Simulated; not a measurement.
The calculation used DFT PBE, scalar-relativistic, plane waves, PAW. All cells share a 420 eV cutoff and Γ-centred k meshes spaced at most about 0.3 Å⁻¹ (about 0.25 or finer for metals, 2π included). No spin polarisation.

The zero of energy is the elements' standard structures at the same level; no fitted shifts are applied.

Temperature and zero-point effects are left out. Only the structures computed here compete, so a lower one can exist. No dispersion correction is applied, so the spacing and binding between layers, chains or molecules are poorly described. These runs have no spin–orbit coupling, which can matter for Te. An odd number of electrons in the primitive cell allows no gap without spin; a larger cell or a magnetic state could open one. The reference form of Te is held partly by dispersion forces, which this level lacks.

A search for LaTe4 gave 5 distinct relaxed structures. Coordination counts Te atoms around La (those within 1.25 times the shortest such distance or 1.15 times the sum of covalent radii). Cells relaxed within their symmetry can be saddle points.

Problem. What is the best candidate for LaTe4?

Solution. The one with space group P4mm (No. 99), reached from: random cell. It has a = 4.506 Å, c = 9.227 Å, 37.5 Å³/atom, no gap on the mesh. La has 1 Te at 3.02 Å, 4 Te at 3.24 Å and 4 Te at 3.91 Å; Te on a site of symmetry 2mm has 4 Te at 3.19 Å and 2 La at 3.24 Å; around Te on a site of symmetry 4mm lie 4 Te at 3.28 Å; around Te on a second site of symmetry 4mm lie 1 La at 3.02 Å and 4 Te at 3.28 Å. Its energy over the elements is −0.58 eV/atom. It lies below the elements, which doesn't yet make it stable against other compounds or structures. An observed structure of this formula, if there is one, may be missing.

```cif
data_structure
_symmetry_space_group_name_H-M 'P4mm'
_symmetry_Int_Tables_number 99
_cell_length_a 4.5059
_cell_length_b 4.5059
_cell_length_c 9.2267
_cell_angle_alpha 90.000
_cell_angle_beta 90.000
_cell_angle_gamma 90.000
_cell_volume 187.33
loop_
_atom_site_label
_atom_site_type_symbol
_atom_site_symmetry_multiplicity
_atom_site_Wyckoff_symbol
_atom_site_fract_x
_atom_site_fract_y
_atom_site_fract_z
_atom_site_occupancy
La1 La 1 a 0.00000 0.00000 0.43082 1
Te1 Te 2 c 0.50000 0.00000 0.17793 1
Te2 Te 1 b 0.50000 0.50000 0.67565 1
Te3 Te 1 a 0.00000 0.00000 0.75834 1
```

Problem. How much higher is the F-43m structure with 37.9 Å³/atom and coordination La 12 (reached from: random cell)?

Solution. 0.32 eV/atom. It has no gap on its mesh.

Problem. How much higher is the R3m structure with 51.3 Å³/atom and coordination La 7 (reached from: random cell)?

Solution. 29 meV/atom. It has no gap on its mesh. It holds Te–Te units of three or more atoms (shortest 2.90 Å).
